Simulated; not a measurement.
# Be2SeO4, before and after

The cell of Be2SeO4 is invented: species swapped into a database cell of CdGa2Se4 (I-4, No. 82), with Se on the Cd sites, Be on the Ga sites and O on the Se sites. Lengths were set from tabulated atomic sizes, so they are only a guess.

start.cif

```cif
data_structure
_symmetry_space_group_name_H-M 'I-4'
_symmetry_Int_Tables_number 82
_cell_length_a 4.4129
_cell_length_b 4.4129
_cell_length_c 8.2449
_cell_angle_alpha 90.000
_cell_angle_beta 90.000
_cell_angle_gamma 90.000
_cell_volume 160.56
loop_
_atom_site_label
_atom_site_type_symbol
_atom_site_symmetry_multiplicity
_atom_site_Wyckoff_symbol
_atom_site_fract_x
_atom_site_fract_y
_atom_site_fract_z
_atom_site_occupancy
Be1 Be 2 c 0.00000 0.50000 0.25000 1
Be2 Be 2 b 0.50000 0.50000 0.00000 1
Se1 Se 2 a 0.00000 0.00000 0.00000 1
O1 O 8 g 0.25000 0.26000 0.13000 1
```

These are results of an electronic-structure code, DFT PBE, scalar-relativistic, plane waves, PAW, not measurements. Cutoff 420 eV, Gaussian smearing, Γ-centred meshes. Cell and atoms relax first on a coarse mesh, the cell is then made exact in the group found at 0.06 to 0.08 Å, and last on a converged mesh; the steps can't lower the symmetry of their start. No spin polarisation.

end.cif

```cif
data_structure
_symmetry_space_group_name_H-M 'I-4'
_symmetry_Int_Tables_number 82
_cell_length_a 4.3371
_cell_length_b 4.3371
_cell_length_c 7.6942
_cell_angle_alpha 90.000
_cell_angle_beta 90.000
_cell_angle_gamma 90.000
_cell_volume 144.73
loop_
_atom_site_label
_atom_site_type_symbol
_atom_site_symmetry_multiplicity
_atom_site_Wyckoff_symbol
_atom_site_fract_x
_atom_site_fract_y
_atom_site_fract_z
_atom_site_occupancy
Be1 Be 2 c 0.00000 0.50000 0.25000 1
Be2 Be 2 b 0.50000 0.50000 0.00000 1
Se1 Se 2 a 0.00000 0.00000 0.00000 1
O1 O 8 g 0.24172 0.31568 0.12282 1
```

The symmetry stays I-4 (No. 82). The volume per atom shrinks by 9.9 %, from 11.5 to 10.3 Å³. The shortest distance goes from 1.82 Å (Be–O) to 1.64 Å (Be–O).

```
Volume per atom                             : 10.34 Å³
Density                                     : 3.69 g/cm³
Formation energy                            : −1.513 eV/atom
Gap on the 10×10×10 mesh of the 7-atom cell : 0.65 eV
```

Energies over the elements count from the elements' standard structures at the same level (O₂ as a molecule), with no fitted energy shifts.

The last run used Gaussian smearing of 0.02 eV. Kohn–Sham gaps at this level usually fall short of measured ones. The reference form of Se is held partly by dispersion forces, which this level lacks. Symmetry constrained the relaxation, so the result can be a saddle point. Another cell of the same search, in P1, lies 171 meV/atom lower, so this cell isn't the stable form at this level.

Cost: 3 of the runs behind this (PBE cell relaxation; inputs of 7 atoms) took 57 s to 7.3 min of wall time each, on one thread of Arm Neoverse N1. Launch command: `dft run input.yaml --threads 1 --pin off --max-ram 2560MiB --backend cpu --events-out ev --progress --plain --runs-dir out`. The hosts were shared, so the times are rough. The program was a development build.
